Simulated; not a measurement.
The calculation used DFT PBE, scalar-relativistic, plane waves, PAW. All cells share a 420 eV cutoff and Γ-centred k meshes spaced about 0.3 Å⁻¹ or finer (0.25 for metals, 2π included). No spin polarisation.

These are static total energies at zero pressure.

Two forms of InBiSe₄ were relaxed alike.

A.

```yaml
crystal:
  lattice:
    - [4.13936, 0.00000, 0.00000]
    - [-2.06968, 3.58479, 0.00000]
    - [0.00000, 0.00000, 10.62056]
  atoms:
    - { symbol: In, position: [0.00000, 0.00000, 0.00000] }
    - { symbol: Bi, position: [0.00000, 0.00000, 0.50000] }
    - { symbol: Se, position: [0.33333, 0.66667, 0.13954] }
    - { symbol: Se, position: [0.66667, 0.33333, 0.86046] }
    - { symbol: Se, position: [0.33333, 0.66667, 0.66147] }
    - { symbol: Se, position: [0.66667, 0.33333, 0.33853] }
```

B.

```yaml
crystal:
  lattice:
    - [5.82169, 0.00000, 0.00000]
    - [0.00000, 4.28212, 0.00000]
    - [-2.22344, 0.00000, 7.21224]
  atoms:
    - { symbol: In, position: [0.00000, 0.00000, 0.00000] }
    - { symbol: Bi, position: [0.00000, 0.50000, 0.50000] }
    - { symbol: Se, position: [0.75214, 0.00000, 0.64508] }
    - { symbol: Se, position: [0.24786, 0.00000, 0.35492] }
    - { symbol: Se, position: [0.28865, 0.50000, 0.91343] }
    - { symbol: Se, position: [0.71135, 0.50000, 0.08657] }
```

Question: Which is lower in energy, and by how much?

Answer: B is lower, by 63 meV/atom. A has space group P-3m1 (No. 164), 26.3 Å³/atom and no gap on its mesh; B has space group P2/m (No. 10), 30.0 Å³/atom and no gap. Counting Se atoms around Bi and In (those within 1.25 times the shortest such distance or 1.15 times the sum of covalent radii, 1.27 where that leaves under three; a plus sign parts nearer from farther groups), A has In 6, Bi 6 and B has In 2+4, Bi 6. B holds Se–Se pairs (shortest 2.42 Å); in A the shortest Se–Se distance is 3.19 Å. Both come from trial cells of a structure search.

No dispersion correction is applied, so the spacing and binding between layers, chains or molecules are poorly described (P-3m1), and this can change margins and order among such cells. Spin–orbit coupling, which can matter for Bi, is left out. With atoms moved at random, B came back, yet its phonons dip to 18i cm⁻¹, so its stability is open. Other cells relaxed within their symmetry can be saddle points.

Wall times, where recorded: PBE cell relaxation (2 runs, 6 atoms), 97 s to 2.9 min each on one thread; PBE phonon run, 11 min on 3 threads. They ran on Intel Xeon Platinum 8259CL (Skylake/Cascade Lake). Launch command of the longest: `dft run input.yaml --threads 3 --pin off --max-ram 7680MiB --backend cpu --events-out ev --progress --plain --runs-dir out`. Each time covers all that its run computed. The hosts were shared with other jobs. The program was a development build.
